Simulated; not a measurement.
Computed with DFT PBE, scalar-relativistic, plane waves, PAW. Settings: cutoff 420 eV, Γ-centred meshes spaced at most about 0.3 Å⁻¹ (2π included), Gaussian smearing. No spin polarisation.

All energies are static (0 K, no zero-point motion).

Two forms of Si₃Ge₂C₅ were relaxed alike.

1.

```
Si Ge C
1.0
     3.15880    0.00000    0.00000
    -1.57940    2.73560    0.00000
     0.00000    0.00000   12.93227
Si Ge C
3 2 5
Direct
  0.00000 0.00000 0.80081
  0.33333 0.66667 0.99563
  0.33333 0.66667 0.60528
  0.00000 0.00000 0.40274
  0.66667 0.33333 0.19551
  0.00000 0.00000 0.94835
  0.66667 0.33333 0.34929
  0.33333 0.66667 0.14144
  0.00000 0.00000 0.55810
  0.33333 0.66667 0.75284
```

2.

```
Si Ge C
1.0
     3.15791    0.00000    0.00000
    -1.57895    2.73483    0.00000
     0.00000    0.00000   12.93621
Si Ge C
3 2 5
Cartesian
  0.0000 0.0000 5.1453
  0.0000 0.0000 10.3515
  1.5790 0.9116 2.6279
  0.0000 1.8232 0.0157
  0.0000 1.8232 7.7348
  0.0000 0.0000 12.2465
  1.5790 0.9116 4.5305
  0.0000 1.8232 2.0216
  0.0000 0.0000 7.0295
  0.0000 1.8232 9.7436
```

Problem. Which arrangement of the elements on these sites is preferred, and by what margin?

Solution. Cell 2 is lower, by 3 meV/atom. The two share one framework of sites and differ in which element sits where. Cell 1 has space group P3m1 (No. 156), 11.2 Å³/atom and a gap of 1.84 eV on its mesh; cell 2 has space group P3m1 (No. 156), 11.2 Å³/atom and a gap of 1.59 eV. Counting C atoms around Ge and Si (those within 1.25 times the shortest such distance or 1.15 times the sum of covalent radii, 1.27 where that leaves under three), cell 1 and cell 2 both have Si 4, Ge 4. Even the lower one lies +0.07 eV/atom against the reference forms of the elements (uncorrected), so neither is stable at this level. In cell 1, Si on its first site has 4 C at 1.91–1.93 Å; Ge on its first site is surrounded by 4 C at 1.95–2.01 Å; C on its first site has 4 Si at 1.91–1.92 Å; 7 more sites not described. In cell 2, Si on its first site has 4 C at 1.88–1.92 Å; around Ge on its first site lie 4 C at 1.95–2.01 Å; C on its first site is surrounded by 1 Si at 1.90 Å and 3 Ge at 1.95 Å; 7 more sites not described. Both come from invented guesses.

Kohn–Sham gaps at this level usually fall short of measured ones. Cells relaxed within their symmetry can be saddle points.
